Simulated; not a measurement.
# A defect in a wire: Ta wire along [110], 4 atoms a period, NO placed on top of one Ta, part 3 of 5

Wanted: the relaxed defect and the transmission past it, beside the channels of the perfect wire.

DFT PBE, plane waves, PAW; relaxation of a wire's period (the session's first sound run).

So far, channels at the energy nearest the Fermi level, one spin: step 3 (the wire at its relaxed period) 3.

### 4. Relaxing the junction

This step: DFT PBE, plane waves, PAW; relaxation of a junction in a wire, ends held.

System of this step: Ta wire along [110], 4 atoms a period, NO placed on top of one Ta. The cell holds 30 atoms: 28 Ta, 1 N and 1 O. Cell: a = 8.460 Å, b = 9.148 Å, c = 22.092 Å, α = 90.0°, β = 90.0°, γ = 90.0°. Regions: held atoms, 16 atoms (16 Ta); free atoms, 14 atoms (12 Ta, 1 N and 1 O). Vacuum lies along a and b. The structure's axis is c.

14 atoms at the defect are free to relax, while 16 stay where the perfect wire has them, so that the ends still repeat as a lead. The cutoff is set under the files' recommended one to save time.

Input file input.yaml:

```yaml
crystal:
  lattice:
    - [8.46, 0.0, 0.0]
    - [0.0, 9.148, 0.0]
    - [0.0, 0.0, 22.0919644339]
  atoms:
    - { symbol: Ta, position: [0.374745316, 0.384382778, 0.0] }
    - { symbol: Ta, position: [0.374745316, 0.615572897, 0.071428571] }
    - { symbol: Ta, position: [0.625254684, 0.384382778, 0.071428571] }
    - { symbol: Ta, position: [0.625254684, 0.615572897, 0.0] }
    - { symbol: Ta, position: [0.374745316, 0.384382778, 0.142857143] }
    - { symbol: Ta, position: [0.374745316, 0.615572897, 0.214285714] }
    - { symbol: Ta, position: [0.625254684, 0.384382778, 0.214285714] }
    - { symbol: Ta, position: [0.625254684, 0.615572897, 0.142857143] }
    - { symbol: Ta, position: [0.374745316, 0.384382778, 0.285714286] }
    - { symbol: Ta, position: [0.374745316, 0.615572897, 0.357142857] }
    - { symbol: Ta, position: [0.625254684, 0.384382778, 0.357142857] }
    - { symbol: Ta, position: [0.625254684, 0.615572897, 0.285714286] }
    - { symbol: Ta, position: [0.374745316, 0.384382778, 0.428571429] }
    - { symbol: Ta, position: [0.374745316, 0.615572897, 0.5] }
    - { symbol: Ta, position: [0.625254684, 0.384382778, 0.5] }
    - { symbol: Ta, position: [0.625254684, 0.615572897, 0.428571429] }
    - { symbol: Ta, position: [0.374745316, 0.384382778, 0.571428571] }
    - { symbol: Ta, position: [0.374745316, 0.615572897, 0.642857143] }
    - { symbol: Ta, position: [0.625254684, 0.384382778, 0.642857143] }
    - { symbol: Ta, position: [0.625254684, 0.615572897, 0.571428571] }
    - { symbol: Ta, position: [0.374745316, 0.384382778, 0.714285714] }
    - { symbol: Ta, position: [0.374745316, 0.615572897, 0.785714286] }
    - { symbol: Ta, position: [0.625254684, 0.384382778, 0.785714286] }
    - { symbol: Ta, position: [0.625254684, 0.615572897, 0.714285714] }
    - { symbol: Ta, position: [0.374745316, 0.384382778, 0.857142857] }
    - { symbol: Ta, position: [0.374745316, 0.615572897, 0.928571429] }
    - { symbol: Ta, position: [0.625254684, 0.384382778, 0.928571429] }
    - { symbol: Ta, position: [0.625254684, 0.615572897, 0.857142857] }
    - { symbol: "N", position: [0.210256618, 0.830662911, 0.5], spin: 0.4 }
    - { symbol: O, position: [0.130401109, 0.935084204, 0.5], spin: 0.4 }
magnetization:
  spin_polarized: true
kpoints:
  mp_grid: { grid: [1, 1, 2] }
scf:
  occupations: { method: fermi_dirac, width: 0.1 }
hamiltonian:
  xc: pbe
relax:
  constraints: [{ sites: [0, 1, 2, 3, 4, 5, 6, 7, 20, 21, 22, 23, 24, 25, 26, 27] }]
  f_tol: 0.06
  max_steps: 35
basis:
  ecutwfc: "350 eV"
```

Launch:

```sh
> dft run input.yaml --threads 4 --pin off --max-ram 16384MiB --backend cpu --events-out ev --progress --plain --runs-dir out
```

Numbers of over 12 decimals in the logs are rounded to 6 here.

The log of the run:

```text
[...]
Warning: crystal.symmetry: narrowed to the stabiliser of the relax constraints — unitary ops 2 → 1; lowered at sites 8, 11, 20, 23 (the operations that carried what is held of a site onto what its image site leaves free; the constrained walk keeps no symmetry that its constraints do not admit)
[...]
Crystal: 30 atoms, lattice volume = 1709.743 Å³
Basis set: ecut = 350 eV, 25385 PW (Γ), exchange–correlation on 108×120×270 points (8 copies of the dense FFT grid, shifted against one another)
Bands: 226, of which v1, the nominal top of the filled ones, is band 188 counted from 1 (187 counted from 0)
Symmetry: 1 space group operations
k-points: 2
[...]
Starting moments: Σ|m| = 0.8 μB on 2 of 30 sites
[...]
SCF iter   1: F=—  HF=-279059.831248 eV  |F-HF|=—  |Δ(HF+E_count)|=         —  Δρ=4.89e-2 (↑4.89e-2 ↓4.37e-2)  dr2=6.42e2  dr2_m=1.71e-1  M=0.055 μB ∫|m|=0.363 μB  β_m=0.30  ethr=3.10e-3  ⟨swp⟩=10.0  Hψ=4420  notcnv=0
[...]
spin=Collinear: Resta preconditioning applied to the charge; magnetization (m = ρ↑ − ρ↓) channel mixes plain (no charge-response kernel on spin).
SCF iter   2: F=—  HF=-279027.990800 eV  |F-HF|=—  |Δ(HF+E_count)|=    3.18e1  Δρ=2.60e-2 (↑2.60e-2 ↓2.60e-2)  dr2=1.21e3  dr2_m=7.70e-2  M=0.214 μB ∫|m|=0.289 μB  β_m=0.13  ethr=3.10e-3  ⟨swp⟩=19.2  Hψ=9718  notcnv=0  defer=13
[...]
SCF iter  34: F=-278997.374781 eV  HF=-278997.374794 eV  |F-HF|=1.27e-5  |Δ(HF+E_count)|=   1.39e-6  Δρ=9.82e-6 (↑9.54e-6 ↓9.82e-6)  dr2=1.62e-5  dr2_m=1.08e-6  M=0.958 μB ∫|m|=1.698 μB  ethr=5.22e-9  ⟨swp⟩=3.2  Hψ=1371  notcnv=0
SCF 1 converged in 34 iterations: F = -278997.374781 eV  dr2 = 1.62e-5
[...]
relax step   1: F+E_penalty+E_count = -278997.37478123 eV  Δ(F+E_penalty+E_count) = +0.000e0 eV  max|allowed force component| = 3.311e0 eV/Å  Δτ_max = 0.0000 Å  (34 SCF iters, dr2 threshold 9.00e-5 eV, accepted)
[...]
Starting moments: Σ|m| = 0.8 μB on 2 of 30 sites; this step starts from the density that it was given
[...]
SCF iter  32: F=-278998.186360 eV  HF=-278998.186366 eV  |F-HF|=5.50e-6  |Δ(HF+E_count)|=   4.73e-7  Δρ=6.07e-6 (↑3.73e-6 ↓6.07e-6)  dr2=5.93e-6  dr2_m=3.14e-7  M=0.003 μB ∫|m|=0.014 μB  ethr=6.21e-10  ⟨swp⟩=1.0  Hψ=2134  notcnv=0
WARN: the starting moments were not kept: the SCF closed with an absolute magnetisation of 1.4e-2 μB, where they sum to 0.8 μB in size (2 sites). That is at most 0.1 of that sum. Measured as dr2_m measures the in/out step, that magnetisation stands 9.5e-6 eV from none, at or under the dr2_threshold of 1.0e-4 eV: it is no larger than a step whose dr2_m would equal this threshold. The system may hold no moment; this SC [...]
SCF 2 converged in 32 iterations: F = -278998.186360 eV  dr2 = 5.93e-6
relax step   2: F+E_penalty+E_count = -278998.18636030 eV  Δ(F+E_penalty+E_count) = -8.116e-1 eV  max|allowed force component| = 2.491e0 eV/Å  Δτ_max = 0.1961 Å  (32 SCF iters, dr2 threshold 1.00e-4 eV, accepted)
[...]
SCF iter  23: F=-278998.146339 eV  HF=-278998.146360 eV  |F-HF|=2.07e-5  |Δ(HF+E_count)|=   7.13e-7  Δρ=8.02e-6 (↑8.02e-6 ↓5.98e-6)  dr2=2.13e-5  dr2_m=3.44e-7  M=0.000 μB ∫|m|=0.004 μB  ethr=1.18e-9  ⟨swp⟩=1.0  Hψ=2178  notcnv=0
the starting moments were not kept: the SCF closed with an absolute magnetisation of 4.2e-3 μB, where they sum to 0.8 μB in size (2 sites). That is at most 0.1 of that sum. Measured as dr2_m measures the in/out step, that magnetisation stands 9.5e-7 eV from none, at or under the dr2_threshold of 1.0e-4 eV: it is no larger than a step whose dr2_m would equal this threshold.
SCF 3 converged in 23 iterations: F = -278998.146339 eV  dr2 = 2.13e-5
relax step   3: F+E_penalty+E_count = -278998.14633948 eV  Δ(F+E_penalty+E_count) = +4.002e-2 eV  max|allowed force component| = 3.724e0 eV/Å  Δτ_max = 0.1916 Å  (23 SCF iters, dr2 threshold 1.00e-4 eV, rejected (line search))
[... from here on, the SCF cycles and remarks between the steps are left out ...]
relax step   4: F+E_penalty+E_count = -278998.39535290 eV  Δ(F+E_penalty+E_count) = -2.090e-1 eV  max|allowed force component| = 5.609e-1 eV/Å  Δτ_max = 0.0931 Å  (34 SCF iters, accepted)
relax step   5: F+E_penalty+E_count = -278998.44714829 eV  Δ(F+E_penalty+E_count) = -5.180e-2 eV  max|allowed force component| = 1.202e-1 eV/Å  Δτ_max = 0.0972 Å  (24 SCF iters, dr2 threshold 1.97e-5 eV, accepted)
relax step   6: F+E_penalty+E_count = -278998.48383190 eV  Δ(F+E_penalty+E_count) = -3.668e-2 eV  max|allowed force component| = 7.358e-2 eV/Å  Δτ_max = 0.1500 Å  (38 SCF iters, accepted)
relax step   7: F+E_penalty+E_count = -278998.51469911 eV  Δ(F+E_penalty+E_count) = -3.087e-2 eV  max|allowed force component| = 1.915e-1 eV/Å  Δτ_max = 0.1985 Å  (37 SCF iters, accepted)
relax step   8: F+E_penalty+E_count = -278998.52430504 eV  Δ(F+E_penalty+E_count) = -9.606e-3 eV  max|allowed force component| = 1.763e-1 eV/Å  Δτ_max = 0.1253 Å  (23 SCF iters, dr2 threshold 1.37e-5 eV, accepted)
relax step   9: F+E_penalty+E_count = -278998.53700720 eV  Δ(F+E_penalty+E_count) = -1.270e-2 eV  max|allowed force component| = 1.503e-1 eV/Å  Δτ_max = 0.1967 Å  (25 SCF iters, dr2 threshold 2.63e-5 eV, accepted)
relax step  10: F+E_penalty+E_count = -278998.55312416 eV  Δ(F+E_penalty+E_count) = -1.612e-2 eV  max|allowed force component| = 1.458e-1 eV/Å  Δτ_max = 0.1951 Å  (24 SCF iters, dr2 threshold 1.64e-5 eV, accepted)
relax step  11: F+E_penalty+E_count = -278998.57471889 eV  Δ(F+E_penalty+E_count) = -2.159e-2 eV  max|allowed force component| = 2.019e-1 eV/Å  Δτ_max = 0.1979 Å  (26 SCF iters, dr2 threshold 1.54e-5 eV, accepted)
relax step  12: F+E_penalty+E_count = -278998.60919546 eV  Δ(F+E_penalty+E_count) = -3.448e-2 eV  max|allowed force component| = 2.407e-1 eV/Å  Δτ_max = 0.1951 Å  (22 SCF iters, dr2 threshold 3.84e-5 eV, accepted)
relax step  13: F+E_penalty+E_count = -278998.65957521 eV  Δ(F+E_penalty+E_count) = -5.038e-2 eV  max|allowed force component| = 2.634e-1 eV/Å  Δτ_max = 0.1953 Å  (22 SCF iters, dr2 threshold 5.79e-5 eV, accepted)
relax step  14: F+E_penalty+E_count = -278998.72974086 eV  Δ(F+E_penalty+E_count) = -7.017e-2 eV  max|allowed force component| = 2.568e-1 eV/Å  Δτ_max = 0.1957 Å  (22 SCF iters, dr2 threshold 6.94e-5 eV, accepted)
relax step  15: F+E_penalty+E_count = -278998.82609981 eV  Δ(F+E_penalty+E_count) = -9.636e-2 eV  max|allowed force component| = 3.304e-1 eV/Å  Δτ_max = 0.1958 Å  (21 SCF iters, dr2 threshold 6.27e-5 eV, accepted)
relax step  16: F+E_penalty+E_count = -278998.94722859 eV  Δ(F+E_penalty+E_count) = -1.211e-1 eV  max|allowed force component| = 5.186e-1 eV/Å  Δτ_max = 0.1952 Å  (21 SCF iters, dr2 threshold 1.00e-4 eV, accepted)
relax step  17: F+E_penalty+E_count = -278999.08730986 eV  Δ(F+E_penalty+E_count) = -1.401e-1 eV  max|allowed force component| = 6.454e-1 eV/Å  Δτ_max = 0.1948 Å  (21 SCF iters, dr2 threshold 1.00e-4 eV, accepted)
relax step  18: F+E_penalty+E_count = -278999.24053832 eV  Δ(F+E_penalty+E_count) = -1.532e-1 eV  max|allowed force component| = 7.014e-1 eV/Å  Δτ_max = 0.1949 Å  (20 SCF iters, dr2 threshold 1.00e-4 eV, accepted)
relax step  19: F+E_penalty+E_count = -278999.39666780 eV  Δ(F+E_penalty+E_count) = -1.561e-1 eV  max|allowed force component| = 7.032e-1 eV/Å  Δτ_max = 0.1948 Å  (20 SCF iters, dr2 threshold 1.00e-4 eV, accepted)
relax step  20: F+E_penalty+E_count = -278999.57315789 eV  Δ(F+E_penalty+E_count) = -1.765e-1 eV  max|allowed force component| = 4.954e-1 eV/Å  Δτ_max = 0.1970 Å  (7 SCF iters, dr2 threshold 1.00e-4 eV, accepted)
relax step  21: F+E_penalty+E_count = -278999.65084057 eV  Δ(F+E_penalty+E_count) = -7.768e-2 eV  max|allowed force component| = 2.682e-1 eV/Å  Δτ_max = 0.1949 Å  (6 SCF iters, dr2 threshold 1.00e-4 eV, accepted)
relax step  22: F+E_penalty+E_count = -278999.59121912 eV  Δ(F+E_penalty+E_count) = +5.962e-2 eV  max|allowed force component| = 9.259e-1 eV/Å  Δτ_max = 0.1726 Å  (8 SCF iters, dr2 threshold 2.11e-5 eV, rejected (line search))
relax step  23: F+E_penalty+E_count = -278999.67515826 eV  Δ(F+E_penalty+E_count) = -2.432e-2 eV  max|allowed force component| = 1.066e-1 eV/Å  Δτ_max = 0.0841 Å  (9 SCF iters, accepted)
relax step  24: F+E_penalty+E_count = -278999.67537759 eV  Δ(F+E_penalty+E_count) = -2.193e-4 eV  max|allowed force component| = 1.841e-1 eV/Å  Δτ_max = 0.0257 Å  (8 SCF iters, accepted)
relax step  25: F+E_penalty+E_count = -278999.68030428 eV  Δ(F+E_penalty+E_count) = -4.927e-3 eV  max|allowed force component| = 4.444e-2 eV/Å  Δτ_max = 0.0337 Å  (6 SCF iters, dr2 threshold 5.35e-6 eV, accepted)
[...]
SCF iter   4: F=-278999.680305 eV  HF=-278999.680305 eV  |F-HF|=6.64e-9  |Δ(HF+E_count)|=   1.42e-7  Δρ=3.51e-7 (↑3.46e-7 ↓3.51e-7)  dr2=1.68e-8  dr2_m=3.45e-11  M=0.000 μB ∫|m|=0.000 μB  ethr=2.67e-11  ⟨swp⟩=4.2  Hψ=2289  notcnv=0
[...]
SCF 26 converged in 4 iterations: F = -278999.680305 eV  dr2 = 1.68e-8
relax step  26: F+E_penalty+E_count = -278999.68030516 eV  Δ(F+E_penalty+E_count) = -8.858e-7 eV  max|allowed force component| = 4.445e-2 eV/Å  Δτ_max = 0.0000 Å  (4 SCF iters, accepted)
SCF converged after 4 iterations
Magnetization: 0.0000 μB (187.5000 up, 187.5000 down)
Absolute magnetization: 0.0000 μB (∫|ρ↑−ρ↓|, with the PAW one-centre terms)
[...]
Per-site moments (μB) at R_I (Å): [(3.445642860060547e-7, 1.088484), (-1.4293623915103915e-7, 1.088484), (-2.6854632042686797e-7, 1.088484), (2.62916139999823e-7, 1.088484), (6.281018890157984e-8, 1.088484), (-5.894024173175783e-8, 1.079312), (2.929307230372212e-7, 1.088484), (6.016004786582862e-10, 1.088484), (-1.2669539025255354e-7, 1.081565), (1.920551683567066e-8, 0.873461), (1.9713816410394446e-8, 1.062976), (-4 [...]
Free energy (F): -278999.680305 eV
[...]
Internal energy: -278998.809244 eV  (E = F + TS)
E sigma→0 (E₀):  -278999.244774 eV
Entropy (-TS):   -0.871061 eV (-29.035 meV/atom)
Fermi energy:    3.602944 eV
[...]
--- Forces (eV/Å), atoms counted from 1 ---
  atom   1  Ta    -0.01594910     0.00656088     0.00947241
  atom   2  Ta     0.00885905    -0.00240886    -0.04021597
  atom   3  Ta    -0.02068809     0.01108963     0.04689495
  atom   4  Ta    -0.01774797     0.02908603     0.01065880
  atom   5  Ta    -0.02985571    -0.09223849    -0.00763295
  atom   6  Ta    -0.06604542     0.04413942     0.19289226
  atom   7  Ta     0.10252764    -0.08344024    -0.36557359
  atom   8  Ta     0.08225560     0.04468089     0.00562351
  atom   9  Ta    -0.01597396     0.00489892     0.01644197
  atom  10  Ta    -0.00520081    -0.00423365     0.01450763
  atom  11  Ta     0.00251770    -0.00449855     0.00863059
  atom  12  Ta    -0.00222867     0.01822948     0.01348467
  atom  13  Ta     0.00544858     0.00657306     0.00887272
  atom  14  Ta     0.00036884    -0.02410230     0.01731224
  atom  15  Ta     0.01740220    -0.01853883    -0.01735675
  atom  16  Ta    -0.01131156    -0.00005256     0.01758278
  atom  17  Ta     0.00869354     0.04445469    -0.01163690
  atom  18  Ta    -0.04105720     0.02527337     0.02692720
  atom  19  Ta     0.01973474    -0.01542962    -0.00926910
  atom  20  Ta    -0.00843230    -0.01546279    -0.00068861
  atom  21  Ta    -0.11375137    -0.05355151     0.04085285
  atom  22  Ta     0.05910033    -0.05790478    -0.07371860
  atom  23  Ta     0.00777147    -0.02234657     0.12720751
  atom  24  Ta     0.02234388     0.14840524     0.04466044
  atom  25  Ta     0.01023876    -0.02099546    -0.01942109
  atom  26  Ta    -0.02424697     0.03344279     0.02345586
  atom  27  Ta     0.00595164    -0.02362315    -0.03030966
  atom  28  Ta     0.01748437     0.00940816    -0.02507887
  atom  29  N     -0.00622713     0.02164710    -0.02042051
  atom  30  O      0.00804154    -0.00910540    -0.00415224
  max |Σ_I F_I| component: 4.31e-5 eV/Å
--- Relaxed structure (26 steps of the walk, 24 accepted, 0 SCFs on fresh bases) ---
  F+E_penalty+E_count = -278999.68030516 eV   max|allowed force component| = 4.445e-2 eV/Å
  atoms:
    - { symbol: Ta, position: [0.374745316, 0.384383, 0.0] }
    - { symbol: Ta, position: [0.374745316, 0.615573, 0.071428571] }
    - { symbol: Ta, position: [0.625254684, 0.384383, 0.071428571] }
    - { symbol: Ta, position: [0.625254684, 0.615573, 0.0] }
    - { symbol: Ta, position: [0.374745316, 0.384383, 0.142857] }
    - { symbol: Ta, position: [0.374745316, 0.615573, 0.214286] }
    - { symbol: Ta, position: [0.625254684, 0.384383, 0.214286] }
    - { symbol: Ta, position: [0.625254684, 0.615573, 0.142857] }
    - { symbol: Ta, position: [0.373019, 0.385155, 0.284869] }
    - { symbol: Ta, position: [0.370943, 0.616641, 0.364263] }
    - { symbol: Ta, position: [0.628356, 0.381108, 0.353251] }
    - { symbol: Ta, position: [0.622642, 0.617638, 0.285102] }
    - { symbol: Ta, position: [0.396917, 0.360631, 0.428611] }
    - { symbol: Ta, position: [0.374198, 0.613472, 0.493804] }
    - { symbol: Ta, position: [0.633924, 0.376237, 0.501849] }
    - { symbol: Ta, position: [0.648450, 0.595911, 0.428550] }
    - { symbol: Ta, position: [0.385334, 0.375207, 0.572754] }
    - { symbol: Ta, position: [0.379880, 0.610317, 0.639477] }
    - { symbol: Ta, position: [0.631747, 0.379024, 0.646353] }
    - { symbol: Ta, position: [0.632540, 0.606699, 0.572597] }
    - { symbol: Ta, position: [0.374745316, 0.384383, 0.714286] }
    - { symbol: Ta, position: [0.374745316, 0.615573, 0.785714] }
    - { symbol: Ta, position: [0.625254684, 0.384383, 0.785714] }
    - { symbol: Ta, position: [0.625254684, 0.615573, 0.714286] }
    - { symbol: Ta, position: [0.374745316, 0.384383, 0.857142857] }
    - { symbol: Ta, position: [0.374745316, 0.615573, 0.928571429] }
    - { symbol: Ta, position: [0.625254684, 0.384383, 0.928571429] }
    - { symbol: Ta, position: [0.625254684, 0.615573, 0.857142857] }
    - { symbol: N, position: [0.249125, 0.724502, 0.436996] }
    - { symbol: O, position: [0.194607, 0.774083, 0.383672] }
```

It took 35 min on 4 threads of Arm Neoverse V1, shared host; peak memory 4.4 GiB.

Step by step (22 of 26):

| step | energy less that of the first step (eV) | largest force component (eV/Å) |
| --- | --- | --- |
| 1 | 0.0000 | 3.3111 |
| 2 | -0.8116 | 2.4911 |
| 3 | -0.7716 | 3.7241 |
| 5 | -1.0724 | 0.1202 |
| 6 | -1.1091 | 0.0736 |
| 7 | -1.1399 | 0.1915 |
| 8 | -1.1495 | 0.1763 |
| 9 | -1.1622 | 0.1503 |
| 11 | -1.1999 | 0.2019 |
| 12 | -1.2344 | 0.2407 |
| 13 | -1.2848 | 0.2634 |
| 14 | -1.3550 | 0.2568 |
| 15 | -1.4513 | 0.3304 |
| 16 | -1.5724 | 0.5186 |
| 18 | -1.8658 | 0.7014 |
| 19 | -2.0219 | 0.7032 |
| 20 | -2.1984 | 0.4954 |
| 21 | -2.2761 | 0.2682 |
| 22 | -2.2164 | 0.9259 |
| 24 | -2.3006 | 0.1841 |
| 25 | -2.3055 | 0.0444 |
| 26 | -2.3055 | 0.0445 |

Relaxation steps 3, 22 were tried and not accepted.

The atoms that moved most (Å):

| atom | dx | dy | dz | length |
| --- | --- | --- | --- | --- |
| O30 | 0.543 | -1.473 | -2.570 | 3.011 |
| N29 | 0.329 | -0.971 | -1.392 | 1.729 |
| Ta13 | 0.188 | -0.217 | 0.001 | 0.287 |
| Ta16 | 0.196 | -0.180 | 0.000 | 0.266 |
| Ta10 | -0.032 | 0.010 | 0.157 | 0.161 |
| Ta14 | -0.005 | -0.019 | -0.137 | 0.138 |
| Ta17 | 0.090 | -0.084 | 0.029 | 0.126 |
| Ta15 | 0.073 | -0.075 | 0.041 | 0.112 |

Final coordinates:

```cif
data_structure
_symmetry_space_group_name_H-M 'P 1'
_symmetry_Int_Tables_number 1
_cell_length_a 8.4600
_cell_length_b 9.1480
_cell_length_c 22.0920
_cell_angle_alpha 90.000
_cell_angle_beta 90.000
_cell_angle_gamma 90.000
_cell_volume 1709.74
loop_
_atom_site_label
_atom_site_type_symbol
_atom_site_fract_x
_atom_site_fract_y
_atom_site_fract_z
_atom_site_occupancy
Ta1 Ta 0.37475 0.38438 0.00000 1
Ta2 Ta 0.37475 0.61557 0.07143 1
Ta3 Ta 0.62525 0.38438 0.07143 1
Ta4 Ta 0.62525 0.61557 0.00000 1
Ta5 Ta 0.37475 0.38438 0.14286 1
Ta6 Ta 0.37475 0.61557 0.21429 1
Ta7 Ta 0.62525 0.38438 0.21429 1
Ta8 Ta 0.62525 0.61557 0.14286 1
Ta9 Ta 0.37302 0.38516 0.28487 1
Ta10 Ta 0.37094 0.61664 0.36426 1
Ta11 Ta 0.62836 0.38111 0.35325 1
Ta12 Ta 0.62264 0.61764 0.28510 1
Ta13 Ta 0.39692 0.36063 0.42861 1
Ta14 Ta 0.37420 0.61347 0.49380 1
Ta15 Ta 0.63392 0.37624 0.50185 1
Ta16 Ta 0.64845 0.59591 0.42855 1
Ta17 Ta 0.38533 0.37521 0.57275 1
Ta18 Ta 0.37988 0.61032 0.63948 1
Ta19 Ta 0.63175 0.37902 0.64635 1
Ta20 Ta 0.63254 0.60670 0.57260 1
Ta21 Ta 0.37475 0.38438 0.71429 1
Ta22 Ta 0.37475 0.61557 0.78571 1
Ta23 Ta 0.62525 0.38438 0.78571 1
Ta24 Ta 0.62525 0.61557 0.71429 1
Ta25 Ta 0.37475 0.38438 0.85714 1
Ta26 Ta 0.37475 0.61557 0.92857 1
Ta27 Ta 0.62525 0.38438 0.92857 1
Ta28 Ta 0.62525 0.61557 0.85714 1
N29 N 0.24913 0.72450 0.43700 1
O30 O 0.19461 0.77408 0.38367 1
```

This step gave:

| Item | Value |
| --- | --- |
| energy at zero smearing | -278999.2448 eV |

The largest force component on a free atom ends at 0.044 eV/Å, under the limit of 0.06. N ends nearest to O at 1.34 Å, Ta at 1.93 Å and Ta at 2.15 Å.

(Continued in part 4 of 5.)

[Logs are printed without paths, hosts, clocks, repeated set-up lines and the standing remarks that a program may print on its own settings, such as how far it seeks lower states.]

[Hosts, paths, dates, database ids (printed as entryN), source tags and the programs' standing remarks are cut or masked in the printed files.]
